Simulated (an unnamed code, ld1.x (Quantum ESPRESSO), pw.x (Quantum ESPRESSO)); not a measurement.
**pw.x on bcc Te: one setting changed**

Potential: ultrasoft, ld1.x (Quantum ESPRESSO) 7.5, PBEsol; core [Kr] 4d10, reference 5s2 5p4; waves: 5s (bound): rcut 1.65, rcutus 2.15 bohr; 5s channel at 2.5 Ry: rcut 1.65, rcutus 2.15 bohr; 5p (bound): rcut 1.75, rcutus 2.40 bohr; 5p channel at 1.05 Ry: rcut 1.75, rcutus 2.40 bohr; 5d channel at -0.1 Ry: rcut 2.20, rcutus 2.45 bohr; 5d channel at 1.45 Ry: rcut 2.20, rcutus 2.45 bohr; local part: all-electron potential smoothed inside 1.85 bohr (lloc = -1); core correction: a·sin(br)/r model core inside 1.80 bohr; augmentation: PSQ, inside the norm-conserving radii.

The reference run (k-mesh 12³, cutoffs 40/320 Ry, Fermi–Dirac 0.01 Ry, mixing_beta 0.4, conv_thr 1e-9, no spin) gives 0.30 GPa at 26.925 Å³/atom, where all-electron LAPW gives 0.01 GPa. This run, with its own iteration cap, changes degauss to 1e-05, a wrong or extreme entry chosen on purpose.

```
&control
  calculation='scf', prefix='x', pseudo_dir='./', outdir='./tmp', tstress=.true., disk_io='none'
/
&system
  ibrav=0, nat=1, ntyp=1, ecutwfc=40, ecutrho=320, nbnd=10,
  occupations='smearing', smearing='fd', degauss=1e-05
/
&electrons
  conv_thr=1e-09, mixing_beta=0.4, electron_maxstep=70
/
ATOMIC_SPECIES
Te 1.0 Te.UPF
CELL_PARAMETERS angstrom
  -1.88813006 1.88813006 1.88813006
  1.88813006 -1.88813006 1.88813006
  1.88813006 1.88813006 -1.88813006
ATOMIC_POSITIONS crystal
Te 0.0000 0.0000 0.0000
K_POINTS automatic
12 12 12 0 0 0
```

```bash
pw.x < Te.scf.in > Te.scf.out
```

How does the run end?

It converges in 7 iterations; the free energy moves by +18.2 meV/atom and the pressure by -0.39 GPa. With next to no smearing the run approaches the zero-width result on this mesh, which converges more slowly with k-points.

```
Message from routine setup:
     using ibrav=0 with symmetry is DISCOURAGED, use correct ibrav instead
     lattice parameter (alat)  =       6.1800  a.u.
     unit-cell volume          =     181.6989 (a.u.)^3
     number of electrons       =         6.00
     number of Kohn-Sham states=           10
     kinetic-energy cutoff     =      40.0000  Ry
     charge density cutoff     =     320.0000  Ry
     scf convergence threshold =      1.0E-09
     Exchange-correlation= PBESOL
     number of k points=    72  Fermi-Dirac smearing, width (Ry)=  0.0000
     iteration #  1     ecut=    40.00 Ry     beta= 0.40
     total energy              =     -18.88938724 Ry
     estimated scf accuracy    <       0.00187701 Ry
     iteration #  2     ecut=    40.00 Ry     beta= 0.40
     total energy              =     -18.88932088 Ry
     estimated scf accuracy    <       0.00053322 Ry
     iteration #  3     ecut=    40.00 Ry     beta= 0.40
     total energy              =     -18.88935596 Ry
     estimated scf accuracy    <       0.00000883 Ry
     iteration #  4     ecut=    40.00 Ry     beta= 0.40
     total energy              =     -18.88935761 Ry
     estimated scf accuracy    <       0.00000002 Ry
     iteration #  5     ecut=    40.00 Ry     beta= 0.40
     total energy              =     -18.88935769 Ry
     estimated scf accuracy    <          9.6E-09 Ry
     iteration #  6     ecut=    40.00 Ry     beta= 0.40
     total energy              =     -18.88935769 Ry
     estimated scf accuracy    <       0.00000001 Ry
     iteration #  7     ecut=    40.00 Ry     beta= 0.40
     the Fermi energy is     8.5973 ev
!    total energy              =     -18.88935769 Ry
     estimated scf accuracy    <          2.0E-10 Ry
     smearing contrib. (-TS)   =      -0.00000018 Ry
     The total energy is F=E-TS. E is the sum of the following terms:
     one-electron contribution =       5.63327313 Ry
     hartree contribution      =       0.41554808 Ry
     xc contribution           =      -6.57906774 Ry
     ewald contribution        =     -18.35911098 Ry
     convergence has been achieved in   7 iterations
          total   stress  (Ry/bohr**3)                   (kbar)     P=       -0.98
     Message from routine punch:
     Nothing written, as per user request (disk_io='none')
```

The run took about 7.7 s on one core of a shared host (Neoverse-V1, 32 threads, 247 GiB, load 19).
